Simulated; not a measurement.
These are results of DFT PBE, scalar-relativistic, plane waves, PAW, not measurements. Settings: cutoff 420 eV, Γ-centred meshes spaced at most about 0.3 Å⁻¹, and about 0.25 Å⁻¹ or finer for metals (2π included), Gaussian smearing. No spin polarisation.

All energies are static (0 K, no zero-point motion).

Question: Order these relaxed structures of BaB by energy, lowest first, with the energy over the lowest of them.
1. Space group Fm-3m (No. 225), cubic, a = 6.173 Å. Ba has 6 B at 3.09 Å; B has 6 Ba at 3.09 Å.
2. Space group P6_3/mmc (No. 194), hexagonal, a = 5.195 Å, c = 8.871 Å. Ba on a site of symmetry -6m2 is surrounded by 6 B at 3.10 Å, 2 B at 3.65 Å and 6 Ba at 3.73 Å; Ba on a site of symmetry -3m is surrounded by 6 B at 3.33 Å and 6 Ba at 3.73 Å; B is surrounded by 1 B at 1.56 Å, 3 Ba at 3.10 Å, 3 Ba at 3.33 Å and 1 Ba at 3.65 Å.

Answer: 2 (0 meV/atom), 1 (948 meV/atom). Forms: cell 2 P6_3/mmc; cell 1 rock salt type, Fm-3m. Counting B atoms around Ba (those within 1.25 times the shortest such distance or 1.15 times the sum of covalent radii; a plus sign parts nearer from farther groups; a slash parts the counts of unlike sites): cell 2 has Ba 6/6+2; cell 1 has Ba 6. Cell 2 holds B–B pairs (shortest 1.56 Å); in cell 1 the shortest B–B distance is 4.36 Å. Both come from invented guesses. Even the lowest of the cells shown lies +0.34 eV/atom against the elements.

Cells relaxed within their symmetry can be saddle points. Some candidate types were left out of the draw beforehand, so a known form may be missing.
